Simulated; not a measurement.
Theory: DFT PBE, scalar-relativistic, plane waves, PAW. Settings: cutoff 420 eV, Γ-centred meshes spaced at most about 0.3 Å⁻¹, and about 0.25 Å⁻¹ or finer for metals (2π included), Gaussian smearing. Spin is collinear.

These are static total energies at zero pressure.

Two forms of Li2RuBr3 were relaxed alike.

A. (parallel moments up to 1.4 μB)

```yaml
crystal:
  lattice:
    - [3.79315, 2.18997, 3.27469]
    - [-3.79315, 2.18997, 3.27469]
    - [0.00000, -4.37995, 3.27469]
  atoms:
    - { symbol: Li, position: [0.72191, 0.72191, 0.72191] }
    - { symbol: Li, position: [0.27809, 0.27809, 0.27809] }
    - { symbol: Ru, position: [0.00000, 0.00000, 0.00000] }
    - { symbol: Br, position: [0.00000, 0.50000, 0.00000] }
    - { symbol: Br, position: [0.50000, 0.00000, 0.00000] }
    - { symbol: Br, position: [0.00000, 0.00000, 0.50000] }
```

B. (parallel moments up to 2.5 μB)

```yaml
crystal:
  lattice:
    - [3.81454, 0.00000, 0.00000]
    - [-1.90727, 3.30349, 0.00000]
    - [0.00000, 0.00000, 9.97731]
  atoms:
    - { symbol: Li, position: [0.66667, 0.33333, 0.66022] }
    - { symbol: Li, position: [0.33333, 0.66667, 0.33977] }
    - { symbol: Ru, position: [0.00000, 0.00000, 0.00000] }
    - { symbol: Br, position: [0.66667, 0.33333, 0.17663] }
    - { symbol: Br, position: [0.33333, 0.66667, 0.82337] }
    - { symbol: Br, position: [0.00000, 0.00000, 0.50000] }
```

Question: Which form is favoured at zero pressure, and by what margin per atom?

Answer: B is lower, by 118 meV/atom. A has space group R-3m (No. 166), 27.2 Å³/atom and no gap on its mesh; B has space group P-3m1 (No. 164), 21.0 Å³/atom and no gap. Counting Br atoms around Li and Ru (those within 1.25 times the shortest such distance or 1.15 times the sum of covalent radii), A has Li 3, Ru 6 and B has Li 6, Ru 6. The denser one is the lower, and pressure would at first widen the difference. Both come from invented guesses.

The magnetic state reached may not be the lowest. Cells relaxed within their symmetry can be saddle points. Some structure types and database cells were kept out of the candidates from the start, so a known form may be missing.
